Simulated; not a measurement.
## HfIr3: the change of energy above given cell and pressure with volume ratio

Results calculated with an electronic-structure code, not measured. Plane-wave density functional theory, PAW datasets, Gaussian smearing 0.05 eV: equation of state, the given cell scaled in volume with shape and atoms relaxed at each volume.

The cell before it is scaled or strained (space group Pm-3m, No. 221):
```
cell vectors (Å)
   3.9682     0.0000     0.0000
   0.0000     3.9682     0.0000
   0.0000     0.0000     3.9682
atoms (fractions of the cell vectors)
Hf  0.00000  0.00000  0.00000
Ir  0.00000  0.50000  0.50000
Ir  0.50000  0.50000  0.00000
Ir  0.50000  0.00000  0.50000
```

Settings of every row: paw set soft_2; functional PBE; spin treatment none; moment partition spheres; spin axis none; wave cutoff 420 eV; k mesh 8x8x8; symmetry use detected.

Atom hubbard u: 0 on all atoms.

Limits: no spin-orbit coupling, which can matter with elements this heavy.

| row | volume ratio | V (Å³/atom) | energy above given cell (meV per atom) | pressure (GPa) |
| --- | --- | --- | --- | --- |
| 1 | 0.945 | 14.762 | 45.47 | 17.927 |
| 2 | 0.96 | 14.997 | 23.32 | 12.461 |
| 3 | 0.98 | 15.309 | 5.58 | 5.864 |
| 4 | 1 | 15.622 | 0 | -0.017 |
| 5 | 1.02 | 15.934 | 5.25 | -5.255 |
| 6 | 1.04 | 16.246 | ? | ? |
| 7 | 1.07 | 16.715 | 58.29 | -15.964 |
| 8 | 1.1 | 17.184 | 112.64 | -21.037 |

Question: what energy above given cell and pressure should row 6 give?

Worked fit of energy above given cell. Take u = (V_r/V)^(2/3) − 1 with V_r = 15.622 Å³ an atom, which is twice the finite (Eulerian) strain; such expansions in the strain, on which the Birch-Murnaghan equation of state is built, carry the rest volume and the bulk modulus. The shown rows have u = 0.03847, 0.02759, 0.01358, 0, -0.0131, -0.04408, -0.06156. Least squares give energy above given cell = 0.016 − 5.32 × u + 30397 × u² + 12354 × u³ meV per atom; a parabola predicts inner rows, each left out in turn, worse (root mean square 0.41 against 0.065 meV per atom). The rows lie off it by -0.03, 0.05, 0.00, -0.02, -0.02, 0.03, -0.01 (root mean square 0.027 meV per atom). Its lowest point lies at u = 0.0001, or V = 15.62 Å³ an atom, and the curvature there gives the bulk modulus with shape and atoms relaxed, B = (4/9)(1 + u)² E″(u)/V = 277 GPa. The withheld row has u = -0.02577, so the fit gives 0.016 − 5.32 × (-0.02577) + 30397 × (-0.02577)² + 12354 × (-0.02577)³ = 20.13 meV per atom.

The calculation gave 20.16 meV per atom. The fit lies 0.03 meV per atom (0.027 % of the column's range) below it; its largest miss of a shown row is 0.05 meV per atom.

Worked fit of pressure. Take u = (V_r/V)^(2/3) − 1 with V_r = 15.622 Å³ an atom, which is twice the finite (Eulerian) strain; such expansions in the strain, on which the Birch-Murnaghan equation of state is built, carry the rest volume and the bulk modulus. The shown rows have u = 0.03847, 0.02759, 0.01358, 0, -0.0131, -0.04408, -0.06156. Least squares give pressure = −0.0184 + 416.04 × u + 1274.89 × u² + 1016.2 × u³ GPa; a parabola predicts inner rows, each left out in turn, worse (root mean square 0.035 against 0.009 GPa). The rows lie off it by -0.004, 0.009, -0.005, 0.001, -0.003, 0.003, -0.001 (root mean square 0.0045 GPa). The pressure vanishes at u = 0.0000, or V = 15.62 Å³ an atom, and there the bulk modulus with shape and atoms relaxed is B = −V dP/dV = (2/3)(1 + u) dP/du = 277 GPa. The withheld row has u = -0.02577, so the fit gives −0.0184 + 416.04 × (-0.02577) + 1274.89 × (-0.02577)² + 1016.2 × (-0.02577)³ = -9.910 GPa.

The calculation gave -9.916 GPa. The fit lies 0.006 GPa (0.015 % of the column's range) above it; its largest miss of a shown row is 0.009 GPa.

Time and hardware: 8 of the runs behind this (PBE single point; inputs of 4 atoms) needed 2.6 to 24 s of wall time each (median 2.8 s), on 2 threads of Arm Neoverse V2. Launch command: `dft run input.yaml --threads 2 --pin off --max-ram 2662MiB --backend cpu --events-out ev --progress --plain --runs-dir out`. The hosts were shared, so the times are rough. The program was a development build.
